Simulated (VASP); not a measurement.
# InSe: deformation potentials

InSe, R3m (no. 160), 4 atoms in the cell. PBE, strained cells; PAW potentials In_d, Se (PBE set).

Relative volume step: 0.01.

## Input

INCAR.step1:
```
SYSTEM = InSe
PREC     = Accurate       ! precision mode
ENCUT    = 360            ! plane-wave cutoff, eV
EDIFF    = 1E-7           ! SCF threshold, eV
ISMEAR   = 0              ! smearing method
SIGMA    = 0.05           ! smearing width, eV
ALGO     = Normal         ! electronic algorithm
LREAL    = .FALSE.        ! projectors in reciprocal space
LASPH    = .TRUE.         ! aspherical terms in the spheres
NELM     = 100            ! most SCF steps
LWAVE    = .FALSE.        ! write WAVECAR
LCHARG   = .FALSE.        ! write CHGCAR
IBRION   = 2              ! ionic algorithm
NSW      = 30             ! ionic steps
ISIF     = 3              ! what is computed and relaxed
EDIFFG   = -0.005         ! ionic threshold
KPAR     = 4             
```

INCAR.step2, as INCAR.step1 but for:
```
- ENCUT = 360
- EDIFF = 1E-7
- NSW = 30
- ISIF = 3
+ ENCUT = 390
+ EDIFF = 1E-6
+ NSW = 15
```

KPOINTS.step1:
```
k-points
0
Gamma
  7 7 7
```

KPOINTS.step2:
```
Automatic mesh
0
Gamma
  10 10 10
  0 0 0
```

POSCAR.step1:
```
InSe
1.0
    2.0000000000      1.1547005400      8.4400000000
   -2.0000000000      1.1547005400      8.4400000000
    0.0000000000     -2.3094010800      8.4400000000
In Se
2 2
Direct
    0.1114000000      0.1114000000      0.1114000000
    0.0000000000      0.0000000000      0.0000000000
    0.8281000000      0.8281000000      0.8281000000
    0.6165000000      0.6165000000      0.6165000000
```

POSCAR.step2:
```
InSe
1.0
    2.0413439028      1.1785704535      8.8719438430
   -2.0413439028      1.1785704535      8.8719438430
    0.0000000000     -2.3571409071      8.8719438430
In Se
2 2
Direct
    0.1086634450      0.1086634450      0.1086634450
    0.0026606570      0.0026606570      0.0026606570
    0.8232288300      0.8232288300      0.8232288300
    0.6214470680      0.6214470680      0.6214470680
```

POSCAR.step3:
```
InSe
1.0
    2.0481258261      1.1824859988      8.9014189561
   -2.0481258261      1.1824859988      8.9014189561
    0.0000000000     -2.3649719975      8.9014189561
In Se
2 2
Direct
    0.1086634450      0.1086634450      0.1086634450
    0.0026606570      0.0026606570      0.0026606570
    0.8232288300      0.8232288300      0.8232288300
    0.6214470680      0.6214470680      0.6214470680
```

POSCAR.step4:
```
InSe
1.0
    2.0345166147      1.1746287169      8.8422715684
   -2.0345166147      1.1746287169      8.8422715684
    0.0000000000     -2.3492574338      8.8422715684
In Se
2 2
Direct
    0.1086634450      0.1086634450      0.1086634450
    0.0026606570      0.0026606570      0.0026606570
    0.8232288300      0.8232288300      0.8232288300
    0.6214470680      0.6214470680      0.6214470680
```

Commands (each step's output is kept before the next begins):
```
cat potpaw_PBE.64/In_d/POTCAR potpaw_PBE.64/Se/POTCAR > POTCAR
cp INCAR.step1 INCAR
cp KPOINTS.step1 KPOINTS
cp POSCAR.step1 POSCAR
mpirun -np 4 vasp_std > vasp.out
rm WAVECAR CHG
cp INCAR.step2 INCAR
cp KPOINTS.step2 KPOINTS
cp POSCAR.step2 POSCAR
mpirun -np 4 vasp_std > vasp.out
rm WAVECAR CHG
cp POSCAR.step3 POSCAR
mpirun -np 4 vasp_std > vasp.out
rm WAVECAR CHG
cp POSCAR.step4 POSCAR
mpirun -np 4 vasp_std > vasp.out
```

## Result

- Gap against ln V (eV): -2.68
- Direct gap at Γ against ln V (eV): -5.77
- Gap under pressure, all axes scaled alike (meV/GPa): 138.1
- Gap on the mesh run (eV): 0.505
- Modulus for equal scaling of all axes (GPa): 19

VASP 6.6.1 took 1806 s on 4 cores (Intel Xeon Platinum 8488C (Sapphire Rapids)), a shared host.
